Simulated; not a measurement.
Method: DFT PBE, scalar-relativistic, plane waves, PAW. All cells share a 420 eV cutoff and Γ-centred k meshes spaced about 0.3 Å⁻¹ or finer (0.25 for metals, 2π included). No spin polarisation in the final relaxations.

All energies are static (0 K, no zero-point motion). All come from trial cells, and lower structures may exist.

Question: Order these relaxed structures of SnP4 by energy, lowest first, with the energy over the lowest of them.
A.

Space group P-1 (No. 2). a = 4.407 Å, b = 5.564 Å, c = 9.423 Å, α = 101.66°, β = 101.06°, γ = 103.07°
```
atom  site  symmetry       x       y       z
  Sn    2i         1  0.8917  0.6437  0.8018
   P    2i         1  0.5627  0.1949  0.9836
   P    2i         1  0.7776  0.1346  0.7887
   P    2i         1  0.6484  0.9986  0.4109
   P    2i         1  0.2218  0.5909  0.5969
```

B.

Space group P-3m1 (No. 164). a = 3.292 Å, b = 3.292 Å, c = 11.922 Å, α = 90.00°, β = 90.00°, γ = 120.00°
| atom | site | symmetry | x | y | z |
| --- | --- | --- | --- | --- | --- |
| Sn | 1a | -3m. | 0.0000 | 0.0000 | 0.0000 |
| P | 2d | 3m. | 0.3333 | 0.6667 | 0.2240 |
| P | 2d | 3m. | 0.6667 | 0.3333 | 0.3284 |

C.

Space group P2_1/c (No. 14). a = 5.892 Å, b = 4.875 Å, c = 8.032 Å, α = 90.00°, β = 96.66°, γ = 90.00°
```tsv
atom	site	symmetry	x	y	z
Sn	2a	-1	0.0000	0.5000	0.5000
P	4e	1	0.2833	0.7126	0.2567
P	4e	1	0.5932	0.8884	0.4011
```

D.

Space group R-3m:H (No. 166). a = 3.374 Å, b = 3.374 Å, c = 28.705 Å, α = 90.00°, β = 90.00°, γ = 120.00°
```csv
atom,site,symmetry,x,y,z
Sn,3a,-3m,0.0000,0.0000,0.0000
P,6c,3m,0.6667,0.3333,0.7575
P,6c,3m,0.0000,0.0000,0.8000
```

Answer: A (0 meV/atom), C (37 meV/atom), B (52 meV/atom), D (63 meV/atom). Forms: A P-1; C P2_1/c; B P-3m1; D R-3m. Counting P atoms around Sn (those within 1.25 times the shortest such distance or 1.15 times the sum of covalent radii; the shortest distance is added where it is long for a bond): A has Sn 6; C has Sn 6; B has Sn 6 from 3.3 Å; D has Sn 6 from 3.3 Å. A holds P–P nets (shortest 2.21 Å); C holds P–P nets (shortest 2.20 Å); B holds P–P nets (shortest 2.27 Å); D holds P–P nets (shortest 2.30 Å).

For metals, differences of a few meV/atom aren't resolved. No dispersion correction is applied, so the spacing and binding between layers, chains or molecules are poorly described (P-3m1, R-3m), and this can change margins and order among such cells. With atoms moved at random, P-1 came back. Without a clear test, and held by symmetry: P2_1/c, P-3m1 and R-3m. Some structure types and database cells were kept out of the candidates from the start, so a known form may be missing.

Timing: 8 of the runs behind this (PBE cell relaxation; inputs of 5 to 10 atoms) needed 51 s to 19 min of wall time each (median 2.3 min), on one thread of Intel Xeon at 2.5 GHz (Skylake/Cascade Lake). Launch command: `dft run input.yaml --threads 1 --pin off --max-ram 2560MiB --backend cpu --events-out ev --progress --plain --runs-dir out`. The hosts were shared with other jobs. The program was a development build.
